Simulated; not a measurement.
**Equation of state of phosphorus, simple cubic**

Theory: DFT, revPBE, plane waves (420 eV) with PAW, scalar-relativistic. The PAW files were generated under PBE, with cores re-solved for the functional.

The cell is scaled uniformly from the relaxed one, with fractional coordinates and shape fixed. Energies are extrapolated to zero smearing, pressures are those at the given smearing. Magnetic state: spin not included.

| V (Å³/atom) | E − E₀ (meV/atom) | P (GPa) |
| --- | --- | --- |
| 12.985 | 100.9 | 19.85 |
| 13.576 | 43.0 | 11.75 |
| 14.166 | 12.0 | 5.53 |
| 14.756 | 1.0 | 0.91 |
| 15.346 | 4.6 | -2.89 |
| 15.937 | 21.5 | -6.28 |
| 16.527 | 50.0 | -9.03 |

**Question.** Fit a third-order Birch-Murnaghan equation.

**Answer.** V₀ = 14.87 Å³/atom, B₀ = 105 GPa, B₀′ = 4.6.

Run times: 7 timed runs behind this (revPBE equation of state) took 0.54 to 0.9 s of wall time each (median 0.63 s), on 2 threads of Arm Neoverse V1. The hosts were shared, so the times are rough. The program was a development build.
